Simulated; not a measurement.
Prototype screening

Computed with DFT r2SCAN, scalar-relativistic, plane waves, PAW. All cells share a 500 eV cutoff and Γ-centred k meshes spaced at most 0.3 Å⁻¹ (0.19 for metals, 2π included).

Each formula was placed on the sites of the named type and relaxed at zero pressure without lowering the symmetry. No run is spin-polarised. The smearing is 0.1 eV for metals and 0.01 to 0.02 eV otherwise. Energies over the elements count from the elements' standard structures at the same level (Cl₂ as a molecule), with no empirical corrections.

The k mesh leaves about 4 meV/atom of noise in metals. No dispersion correction is applied, so the spacing between layers, chains or molecules is poorly fixed, and with it the volume and density (Cl P3_121). Spin–orbit coupling is left out.

```
formula started on type final group a or a / b (Å) c (Å) V (Å³/atom) E over elements (eV/atom) gap on mesh (eV)
     Ta black phosphorus Fmmm     3.06 / 4.83  10.19         18.8                       0.42              0.00
  NaPt2               AlB2       P6/mmm            4.26   4.13         21.6                          ?              0.00
     Ta lonsdaleite P6/mmm               ?      ?            ?                       2.01              0.00
     Cl trigonal selenium P3_121            3.89   6.61         28.9                       0.08              0.00
     Ta graphite P6_3/mmc            4.60   4.83         22.1                       1.75              0.00
     Ta alpha-mercury Fm-3m            4.21   4.21         18.6                       0.24              0.00
     Cl hcp P6_3/mmc            3.55   3.99         21.8                       0.68              0.00
```

(1) E over elements (eV/atom) of NaPt2 on the AlB2 type?

(2) Cell and volume of Ta on the lonsdaleite type?

Answers

(1) 0.14

(2) a = 4.64 Å, c = 2.67 Å, V = 24.8 Å³/atom

Cost: 11 timed runs behind this needed 5.4 s to 3.4 min of wall time each (median 39 s), on 1 to 4 threads of Intel Xeon 6975P-C (Granite Rapids), where recorded. Some hosts were shared with other jobs. The program was a development build.
